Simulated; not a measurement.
All numbers below come from DFT PBE, scalar-relativistic, plane waves, PAW. Cutoff 420 eV, Γ-centred meshes of about 0.25 Å⁻¹ or finer for metals and 0.3 Å⁻¹ for insulators (2π included), Gaussian smearing. No spin polarisation.

Relaxed structures of Cd4TeO3, with energies over the first row. Coordination counts O or Te atoms around Cd (for each partner element, those within 1.25 times its shortest distance or 1.15 times the sum of covalent radii, where it is the nearest in units of that sum or under 1.3; a plus sign parts groups by distance over the sum of covalent radii; a slash parts the counts of unlike sites).

| # | form | sites | V (Å³/atom) | coordination | ΔE (meV/atom) |
| --- | --- | --- | --- | --- | --- |
| 1 | I-42m | Cd 8i; Te 2a; O 2b, 4d | 20.2 | Cd 4 | 0 |
| 2 | P3m1 | Cd 1b, 1b, 1a, 1a; Te 1a; O 1b, 1b, 1a | 20.5 | Cd 4 | 25 |
| 3 | Pmm2 | Cd 2g, 2h; Te 1c; O 1a, 1b, 1d | 19.5 | Cd 5 | 141 |
| 4 | Pmmm | Cd 2t, 2s; Te 1h; O 2q, 1e | 17.5 | Cd 5/6 | 215 |

A further structure, relaxed alike:

```
Cd Te O
1.0
     5.48316    0.00000    0.00000
     0.00000    5.48316    0.00000
     0.00000    0.00000    5.48316
Cd Te O
4 1 3
Direct
  0.71457 0.71457 0.28543
  0.28543 0.71457 0.71457
  0.28543 0.28543 0.28543
  0.71457 0.28543 0.71457
  0.00000 0.00000 0.00000
  0.50000 0.00000 0.50000
  0.00000 0.50000 0.50000
  0.50000 0.50000 0.00000
```

Task: Where does it fall in the ranking, and at what energy?

Result: It falls between rows 2 and 3, 52 meV/atom above row 1, with space group P-43m (No. 215) and 20.6 Å³/atom. Counting O or Te atoms around Cd, this cell has Cd 1+3 and row 1 has Cd 4. Cd is surrounded by 3 O at 2.28 Å and 1 Te at 2.71 Å; Te has 4 Cd at 2.71 Å; O is surrounded by 4 Cd at 2.28 Å.

The k mesh leaves some 4 meV/atom of noise in the energy of each metallic cell. Spin–orbit coupling, which can matter for Te, is left out. With atoms moved at random, row 1, row 2 and the further cell came back. Row 3 and row 4 had no clear such test and can be saddle points.

Time and hardware: 5 of the runs behind this (PBE cell relaxation; inputs of 8 atoms) needed 43 s to 6.1 min of wall time each (median 4 min), on one thread of Intel Xeon 6975P-C (Granite Rapids). Launch command: `dft run input.yaml --threads 1 --pin off --max-ram 2560MiB --backend cpu --events-out ev --progress --plain --runs-dir out`. The hosts were shared, and the program was a development build.
